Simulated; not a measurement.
# Al started on an O site in corundum Al2O3, 120 atoms, charge −1

All numbers come from an electronic-structure code (PAW, plane waves, no spin–orbit coupling) at the single k point (¼, ¼, ¼) without its symmetry partners. The atoms were relaxed with PBEsol in a fixed cell; other functionals are single points on those atoms unless said otherwise. The valence top and gap of the host come from its small cell on a dense mesh, with the band extrema sought between the mesh points, lined up by the mean potential, PBEsol gap 6.03 eV, HSE06 gap 7.99 eV. The charge correction uses an assumed dielectric constant of 10.

Relaxed structure:

```xyz
120
Lattice="9.5479 0.0000 0.0000 -4.7739 8.2687 0.0000 0.0000 0.0000 13.0136" Properties=species:S:1:pos:R:3 pbc="T T T"
Al    2.4062    1.3853    2.4163
Al   -0.0027    5.5289    2.3877
Al    7.1722    1.3652    2.4012
Al    4.7981    5.5063    2.4199
Al    0.0019    2.7541    0.2587
Al   -2.3895    6.8956    0.2506
Al    4.7731    2.7524    0.2318
Al    2.3749    6.8992    0.2681
Al    0.0133    2.7036    4.0919
Al   -2.3464    6.9025    4.0719
Al    4.8123    2.8146    4.1380
Al    2.3768    6.8778    4.1298
Al   -0.0181    2.7563    6.7601
Al   -2.2661    7.0272    6.7693
Al    4.9578    2.4209    7.0506
Al    2.4262    6.8512    6.8109
Al   -4.7524    8.2377    4.5869
Al   -2.2407    4.1276    4.4712
Al    4.8032    0.0277    4.5889
Al    2.2815    4.1463    4.4360
Al   -4.7641    8.2647    1.9315
Al    7.1540    4.1237    1.8822
Al    4.7819    0.0168    1.9374
Al    2.3964    4.1407    1.8701
Al    0.0282    0.0454    8.4785
Al   -2.3861    4.1569    8.4598
Al    0.0339    8.1922    8.5051
Al    2.2475    4.1266    8.6100
Al    4.7595    8.2561   11.1063
Al    7.1514    4.1362   11.0936
Al    4.7385    0.0025   11.1259
Al    2.3790    4.1535   11.1700
Al    3.5751    4.1817    6.7962
Al    2.3883    1.3486    8.9422
Al   -0.0458    5.5185    8.9390
Al    7.1970    1.3682    8.9493
Al    4.5734    5.5502    8.7508
Al    2.3781    1.4361    6.2767
Al    0.0158    5.5196    6.2824
Al    7.2472    1.3302    6.2635
Al    5.3602    5.4023    6.2315
Al    2.3784    1.3737   12.7776
Al   -0.0207    5.5133   12.7741
Al    7.1560    1.3852   12.7665
Al    4.7637    5.5223   12.7740
Al   -0.0218    2.7445   10.6440
Al   -2.4391    6.8768   10.6034
Al    4.7526    2.7815   10.5701
Al    2.3693    6.9169   10.6511
O     1.4761    0.0068    3.2439
O    -0.8765    4.1089    3.2104
O     6.2513    0.0033    3.2626
O     3.8296    4.1406    3.2037
O     3.1207    0.1188    1.0971
O     0.7302    4.2590    1.0703
O     7.8914    0.1110    1.1013
O     5.5004    4.2483    1.0654
O     8.8258    1.2359    3.2446
O    -3.0377    5.4466    3.1471
O     4.0715    1.2931    3.2641
O     1.6419    5.4212    3.2076
O     1.6119    2.8784    3.1783
O    -0.7082    7.0264    3.2407
O     6.4667    2.8494    3.1791
O     4.0576    6.9751    3.2839
O     0.9292    1.3719    1.0869
O    -1.4529    5.5090    1.0688
O     5.7038    1.3762    1.0710
O     3.3164    5.5234    1.0789
O     1.6476    0.1184    7.6088
O    -0.7286    4.2367    7.6095
O     6.4240    0.1258    7.6084
O     0.7357    1.4738    5.4030
O    -1.5941    5.6462    5.3709
O     5.5434    1.4937    5.4591
O     2.9579    5.5276    5.4430
O    -1.4287    2.7209    5.3916
O    -3.7417    6.9337    5.4033
O     3.1675    2.8123    5.2844
O     0.9179    6.9142    5.4278
O    -0.7283    1.4899   11.9584
O    -3.1359    5.6188   11.9326
O     4.0364    1.4938   11.9488
O     1.6335    5.6385   11.9846
O     7.8822    2.8769    9.8064
O     5.4679    6.9973    9.7750
O     3.0504    2.8308    9.8561
O     0.7074    7.0007    9.8196
O     3.1190    2.6387    1.0744
O     0.7209    6.7933    1.0956
O     7.8960    2.6365    1.0641
O     5.4994    6.7815    1.0821
O     3.8109    1.1555    7.6371
O     1.3431    5.5835    7.6559
O     8.6549    1.3716    7.6022
O    -3.0520    5.6161    7.6033
O     1.5556    2.5550    7.6509
O    -0.7098    6.7817    7.6241
O     6.6220    2.5949    7.6291
O     3.9537    6.9836    7.7231
O     0.6979    4.0110    5.4103
O    -1.6212    8.2116    5.4186
O     5.6949    4.0923    5.1098
O     3.1448    8.1075    5.4206
O     1.4446    2.7639   11.9688
O    -0.9479    6.8888   11.9579
O     6.2196    2.7621   11.9152
O     3.8304    6.9087   11.9739
O    -1.4780    8.2446    9.8194
O     0.8606    4.1465    9.8321
O     8.0600    0.0478    9.8595
O     5.6403    4.1456    9.6683
O     0.7268    1.2621    9.8101
O    -1.6649    5.3903    9.8097
O     5.4919    1.2717    9.7608
O     3.0568    5.4165    9.8970
O    -0.7494    4.0168   11.9546
O    -3.1317    8.1490   11.9539
O     4.0449    4.0210   11.9497
O     1.6307    8.1635   11.9586
```

Chemical potentials μ are those of reference phases of the elements at zero temperature by the same functional (the usual solids, diamond for C, grey Sn, and the molecules H2, N2, O2, F2, Cl2, Br2 and S8).

| functional | E(defect) − E(host) − Σ nμ + q·E_VBM (eV) | monopole (eV) | alignment (eV) | formation energy at E_F = VBM (eV) | moment (μB) | wall time, shared host |
| --- | --- | --- | --- | --- | --- | --- |
| PBEsol | 20.42 | 0.19 | 0.04 | 20.65 | 0 (no spin) | 18 s on NVIDIA GB200 (relaxation) |

(1) Estimate the formation energy and moment that HSE06 gives on these atoms.

HSE06 one-electron levels near the gap (the ten most localised at most), from the host's valence top, not corrected for the charge's images:

| level (eV) | spin | filling | atoms sharing it | element of the atom with most weight |
| --- | --- | --- | --- | --- |
| 1.70 | both | 2.00 | 9.5 | Al |
| 5.19 | both | 2.00 | 7.6 | Al |
| 5.72 | both | 2.00 | 8.2 | Al |
| 8.25 | both | 0.00 | 12.1 | Al |

All elements are taken at their own reference at once; growth conditions shift these energies, within the limits that competing phases set.

One k point and a cell of this size can leave errors of several tenths of an eV in such numbers.

Answers

(1) 22.26 eV at E_F = VBM (22.03 eV before the monopole term 0.19 eV and the alignment 0.04 eV), moment 0 (no spin).
